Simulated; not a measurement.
Computed with DFT PBE, scalar-relativistic, plane waves, PAW. Cutoff 420 eV, Γ-centred meshes of about 0.25 Å⁻¹ or finer for metals and 0.3 Å⁻¹ for insulators (2π included), Gaussian smearing. No spin polarisation.

Temperature and zero-point effects are left out.

Two relaxed structures of ZrTi2B3:

1.

```
CELL_PARAMETERS angstrom
4.78687 0.00000 0.00000
-2.39344 4.14555 0.00000
0.00000 0.00000 3.88569
ATOMIC_POSITIONS crystal
Zr 0.00000 0.00000 0.00000
Ti 0.66667 0.33333 0.50000
Ti 0.33333 0.66667 0.00000
B 0.20569 0.79431 0.50000
B 0.20569 0.41137 0.50000
B 0.58863 0.79431 0.50000
```

2.

```
CELL_PARAMETERS angstrom
3.32526 0.00000 0.00000
-1.66263 2.87976 0.00000
0.00000 0.00000 7.93472
ATOMIC_POSITIONS crystal
Zr 0.00000 0.00000 0.00000
Ti 0.33333 0.66667 0.65761
Ti 0.66667 0.33333 0.34239
B 0.33333 0.66667 0.18610
B 0.66667 0.33333 0.81390
B 0.00000 0.00000 0.50000
```

Question: Which form is favoured at zero pressure, and by what margin per atom?

Answer: They are level within the accuracy (5 meV/atom apart, with cell 2 the lower in these runs). Cell 1 has space group P-6m2 (No. 187), 12.9 Å³/atom and no gap on its mesh; cell 2 has space group P-3m1 (No. 164), 12.7 Å³/atom and no gap. Cell 1 holds B–B units of three or more atoms (shortest 1.83 Å); in cell 2 the shortest B–B distance is 3.14 Å. In cell 1, Zr is surrounded by 6 B at 2.59 Å, 3 Ti at 2.76 Å and 6 Ti at 3.38 Å; Ti on its first site is surrounded by 6 B at 2.42 Å, 6 Zr at 3.38 Å and 6 Ti at 3.38 Å; B is surrounded by 2 B at 1.83 Å, 2 Ti at 2.21 Å, 2 Ti at 2.42 Å and 2 Zr at 2.59 Å; 1 more site not described. In cell 2, around Zr lie 6 B at 2.42 Å, 6 Zr at 3.33 Å and 6 Ti at 3.33 Å; around Ti lie 6 B at 2.29 Å, 9 Ti at 3.15–3.33 Å and 3 Zr at 3.33 Å; B on a site of symmetry 3m has 3 Ti at 2.29 Å and 3 Zr at 2.42 Å; 1 more site not described. Both come from trial cells of a structure search, whose lowest cell (Amm2, 12.5 Å³/atom) lies 129 meV/atom below the lower of the two.

The k mesh leaves some 4 meV/atom of noise in the energy of each metallic cell. Trial moments fell under 0.15 μB along the way in P-6m2 and P-3m1; another start might hold them. With atoms moved at random, cell 1 and cell 2 came back. Some structure types and database cells were kept out of the candidates from the start, so a known form may be missing.

Wall-clock times with 6 atoms in the input, where recorded: PBE single point (2 runs), 3.3 to 11 s each; PBE cell relaxation (3 runs), 16 to 35 s each. They ran on one thread of AMD EPYC 9R45 (Zen 5). Launch command: `dft run input.yaml --threads 1 --pin off --max-ram 2560MiB --backend cpu --events-out ev --progress --plain --runs-dir out`. The times give a sense of scale, and aren't a controlled comparison. The hosts were shared with other jobs. The program was a development build.
